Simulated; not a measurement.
**Ac2O3 in the La2O3-type structure**

Level of theory: DFT, PBE, scalar-relativistic, no spin polarisation; plane waves to 600 eV with PAW datasets, Γ-centred 6×6×4 mesh, 0.05 eV Gaussian smearing. The datasets are the program's generated set soft_2.

Space group P-3m1 (No. 164). a = 4.100 Å, b = 4.100 Å, c = 6.382 Å, α = 90.00°, β = 90.00°, γ = 120.00°
```tsv
atom	site	symmetry	x	y	z
Ac	2d	3m.	0.3333	0.6667	0.2468
O	1a	-3m.	0.0000	0.0000	0.0000
O	2d	3m.	0.3333	0.6667	0.6435
```

The compound is reported in the structure type of the start.

The run used a cell of 5 atoms; the mesh refers to it.

```
Volume                                                : 18.58 Å³/atom
Band gap                                              : 3.50 eV
Smallest direct gap                                   : 3.73 eV
Bader charges                                         : Ac 2.14; O -1.45, -1.41 e
f electrons (orthogonalised atomic orbitals)          : Ac 0.59
Formation energy from the elements (0 K, uncorrected) : -3.30 eV/atom
Bulk modulus (Birch–Murnaghan)                        : 96 GPa
Pressure derivative B0′                               : 3.8
Shear modulus (Hill)                                  : 35 GPa
Young's modulus                                       : 94 GPa
Poisson's ratio                                       : 0.34
Elastically stable                                    : yes
```

Formal charges Ac³⁺, O²⁻ balance and leave closed shells on every ion, so a band insulator is expected, and the gap is 3.50 eV.

Within 0.6 eV of the edges the projected states are 85 % O 2p at the top of the valence band and 66 % Ac 6d at the bottom of the conduction band. Crossing the gap moves an electron from the anion's filled p shell to the metal's empty orbitals, as in ionic insulators.

Semilocal functionals underestimate band gaps, commonly by a third or more. Scalar-relativistic only: spin–orbit splittings of the heavy atoms' levels are missing.

Wall time of the runs with 5 atoms in the input, where recorded: PBE fixed-volume relaxation (7 runs), 20 to 29 s each; PBE single point, 38 s; PBE elastic-constant run, 1.9 min. They ran on 4 threads of AMD EPYC 7R43 (Zen 3). Launch command: `dft run input.yaml --threads 4 --pin off --max-ram 8192MiB --backend cpu --events-out ev --progress --plain --runs-dir out`. Each time covers all that its run computed. The hosts were shared, and the program was a development build.
